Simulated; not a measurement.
**WC-type AcN**

Level of theory: DFT, PBEsol, scalar-relativistic, no spin polarisation; plane waves to 600 eV with PAW datasets, 10×10×10 k-mesh, Gaussian smearing of 0.05 eV. The datasets are the program's generated set soft_2.

```yaml
crystal:
  lattice:
    - [3.65516, 0.00000, 0.00000]
    - [-1.82758, 3.16546, 0.00000]
    - [0.00000, 0.00000, 3.33379]
  atoms:
    - { symbol: Ac, position: [0.00000, 0.00000, 0.00000] }
    - { symbol: N, position: [0.66667, 0.33333, 0.50000] }
```

The start was a prototype's sites filled with these elements, not a measured cell.

**Question.** Which orbitals carry the states at the Fermi level, and how many states are there?

**Answer.** Within 0.1 eV of it: N 2p 59 %, Ac 6d 29 % (shares among the projected shells). The density of states at the Fermi level is about 0.15 states/eV per cell, averaged over 0.3 eV.

Density of states (tetrahedra, averaged over 0.3 eV; states/eV per cell of 2 atoms; energy in eV from the Fermi level; projections on Löwdin-orthogonalised atomic orbitals, summed over sites):

| E | total | N 2p | Ac 6d | Ac 5f | Ac 6p | Ac 7s |
| --- | --- | --- | --- | --- | --- | --- |
| -4.30 | 0.00 | 0.00 | 0.00 | 0.00 | 0.00 | 0.00 |
| -4.00 | 0.04 | 0.02 | 0.02 | 0.00 | 0.00 | 0.00 |
| -3.70 | 0.21 | 0.10 | 0.09 | 0.01 | 0.00 | 0.01 |
| -3.40 | 0.46 | 0.23 | 0.18 | 0.02 | 0.01 | 0.02 |
| -3.10 | 1.68 | 0.84 | 0.59 | 0.07 | 0.05 | 0.08 |
| -2.80 | 2.91 | 1.54 | 0.81 | 0.16 | 0.09 | 0.22 |
| -2.50 | 1.44 | 0.81 | 0.36 | 0.09 | 0.04 | 0.10 |
| -2.20 | 1.51 | 0.91 | 0.41 | 0.08 | 0.05 | 0.04 |
| -1.90 | 1.73 | 1.10 | 0.40 | 0.12 | 0.07 | 0.02 |
| -1.60 | 2.84 | 1.91 | 0.57 | 0.22 | 0.10 | 0.01 |
| -1.30 | 2.43 | 1.66 | 0.40 | 0.21 | 0.11 | 0.02 |
| -1.00 | 3.07 | 2.18 | 0.36 | 0.30 | 0.17 | 0.03 |
| -0.70 | 1.19 | 0.88 | 0.10 | 0.10 | 0.08 | 0.01 |
| -0.40 | 0.35 | 0.27 | 0.03 | 0.02 | 0.02 | 0.01 |
| -0.10 | 0.17 | 0.12 | 0.02 | 0.01 | 0.01 | 0.00 |
| 0.20 | 0.13 | 0.02 | 0.09 | 0.01 | 0.00 | 0.00 |
| 0.50 | 0.31 | 0.02 | 0.25 | 0.02 | 0.01 | 0.01 |
| 0.80 | 0.55 | 0.03 | 0.44 | 0.03 | 0.02 | 0.01 |
| 1.10 | 0.62 | 0.04 | 0.47 | 0.05 | 0.02 | 0.01 |
| 1.40 | 1.03 | 0.08 | 0.68 | 0.15 | 0.04 | 0.05 |
| 1.70 | 1.18 | 0.10 | 0.74 | 0.18 | 0.05 | 0.07 |
| 2.00 | 0.91 | 0.09 | 0.54 | 0.14 | 0.04 | 0.05 |
| 2.30 | 0.77 | 0.09 | 0.42 | 0.14 | 0.04 | 0.05 |
| 2.60 | 0.97 | 0.15 | 0.44 | 0.26 | 0.04 | 0.05 |
| 2.90 | 1.19 | 0.18 | 0.53 | 0.36 | 0.04 | 0.04 |
| 3.20 | 0.93 | 0.12 | 0.43 | 0.30 | 0.03 | 0.03 |
| 3.50 | 1.30 | 0.10 | 0.64 | 0.44 | 0.01 | 0.03 |
| 3.80 | 1.79 | 0.14 | 0.81 | 0.68 | 0.02 | 0.03 |
| 4.10 | 2.14 | 0.25 | 0.88 | 0.83 | 0.03 | 0.04 |

Formal charges Ac³⁺, N³⁻ balance and leave closed shells on every ion, yet the run finds no gap: the anions' valence bands overlap the cations' empty bands by 0.3 eV on the mesh. Semilocal functionals make gaps too small, by up to about 1 eV in such compounds, so the real crystal may have a narrow gap or be a semimetal.

For elements this heavy, spin–orbit coupling would shift levels and gaps; it isn't included here.

Timing: the PBEsol single point behind this (2 atoms in its input) took 12 s of wall time on 4 threads of Arm Neoverse V2, with a peak memory of 0.54 GiB. Command: `dft run input.yaml --threads 4 --pin off --max-ram 4096MiB --backend cpu --events-out ev --progress --plain --runs-dir out`. The host was shared with other jobs. The program was a development build.
